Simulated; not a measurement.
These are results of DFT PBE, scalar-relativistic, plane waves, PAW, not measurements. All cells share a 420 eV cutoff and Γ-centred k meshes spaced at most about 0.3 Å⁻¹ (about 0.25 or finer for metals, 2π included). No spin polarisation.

Temperature and zero-point effects are left out.

Two forms of YAlSe3 were relaxed alike.

A.

```yaml
crystal:
  lattice:
    - [5.49288, 0.00000, 0.00000]
    - [0.00000, 5.49288, 0.00000]
    - [0.00000, 0.00000, 5.49288]
  atoms:
    - { symbol: Y, position: [0.50000, 0.50000, 0.50000] }
    - { symbol: Al, position: [0.00000, 0.00000, 0.00000] }
    - { symbol: Se, position: [0.50000, 0.00000, 0.50000] }
    - { symbol: Se, position: [0.00000, 0.50000, 0.50000] }
    - { symbol: Se, position: [0.50000, 0.50000, 0.00000] }
```

B.

```yaml
crystal:
  lattice:
    - [4.89294, 0.00000, 0.00000]
    - [0.00000, 4.89294, 0.00000]
    - [0.00000, 0.00000, 4.89294]
  atoms:
    - { symbol: Y, position: [0.00000, 0.00000, 0.00000] }
    - { symbol: Al, position: [0.50000, 0.50000, 0.50000] }
    - { symbol: Se, position: [0.00000, 0.50000, 0.50000] }
    - { symbol: Se, position: [0.50000, 0.00000, 0.50000] }
    - { symbol: Se, position: [0.50000, 0.50000, 0.00000] }
```

Task: Which would you expect to be lower, and how large is the difference?

Result: B is lower, by 0.46 eV/atom. A has the cubic perovskite type, space group Pm-3m (No. 221), 33.1 Å³/atom and no gap on its mesh; B has the cubic perovskite type, space group Pm-3m (No. 221), 23.4 Å³/atom and no gap. Counting Se atoms around Al and Y (those within 1.25 times the shortest such distance or 1.15 times the sum of covalent radii; the shortest distance is added where it is long for a bond), A has Y 6, Al 12 from 3.9 Å and B has Y 12, Al 6. The denser one is the lower, and pressure would at first widen the difference. Both come from invented guesses.

The zero gap of Pm-3m at 33.1 Å³/atom, Pm-3m at 23.4 Å³/atom may come from the functional, which often closes small gaps. Cells relaxed within their symmetry can be saddle points.
